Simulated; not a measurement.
The calculation used DFT PBE, scalar-relativistic, plane waves, PAW. All cells share a 420 eV cutoff and Γ-centred k meshes spaced at most about 0.3 Å⁻¹ (about 0.25 or finer for metals, 2π included). No spin polarisation.

Temperature and zero-point effects are left out.

Problem. Order these relaxed structures of Sn3Se2 by energy, lowest first, with the energy over the lowest of them.
A.

```xyz
10
Lattice="4.2821 0.0000 0.0000 0.0000 4.2821 0.0000 0.0000 0.0000 15.5644" Properties=species:S:1:pos:R:3 pbc="T T T"
Sn    0.0000    2.1410    6.1327
Sn    0.0000    2.1410   12.3476
Sn    2.1410    0.0000    9.4317
Sn    2.1410    0.0000    3.2168
Sn    2.1410    2.1410    0.0000
Sn    0.0000    0.0000    0.0000
Se    0.0000    2.1410    9.5126
Se    0.0000    2.1410    3.3251
Se    2.1410    0.0000    6.0517
Se    2.1410    0.0000   12.2393
```

B.

```xyz
10
Lattice="8.2380 0.0000 0.0000 0.0000 8.2380 0.0000 0.0000 0.0000 4.1014" Properties=species:S:1:pos:R:3 pbc="T T T"
Sn    2.7306    1.3884    2.0507
Sn    5.5074    6.8496    2.0507
Sn    6.8496    2.7306    2.0507
Sn    1.3884    5.5074    2.0507
Sn    0.0000    0.0000    0.0000
Sn    4.1190    4.1190    0.0000
Se    1.3269    2.7921    0.0000
Se    6.9111    5.4460    0.0000
Se    2.7921    6.9111    0.0000
Se    5.4460    1.3269    0.0000
```

Solution. A (0 meV/atom), B (107 meV/atom). Forms: A P4/nmm; B P4/mbm. Counting Se atoms around Sn (those within 1.25 times the shortest such distance or 1.15 times the sum of covalent radii, 1.27 where that leaves under three; the shortest distance is added where it exceeds 1.18 times the sum of covalent radii; a slash parts the counts of unlike sites): A has Sn 4 from 4.0 Å/5/5+1; B has Sn 4 from 3.1 Å/2+4. Both come from invented guesses. The lowest form computed isn't among them: it has space group Cm (No. 8), 28.5 Å³/atom and lies 53 meV/atom below the best shown.

Weakly bound directions are ill-defined at this level, which has no dispersion term (P4/nmm), and this can change margins and order among such cells. Cells relaxed within their symmetry can be saddle points. Some candidate types were left out of the draw beforehand, so a known form may be missing.
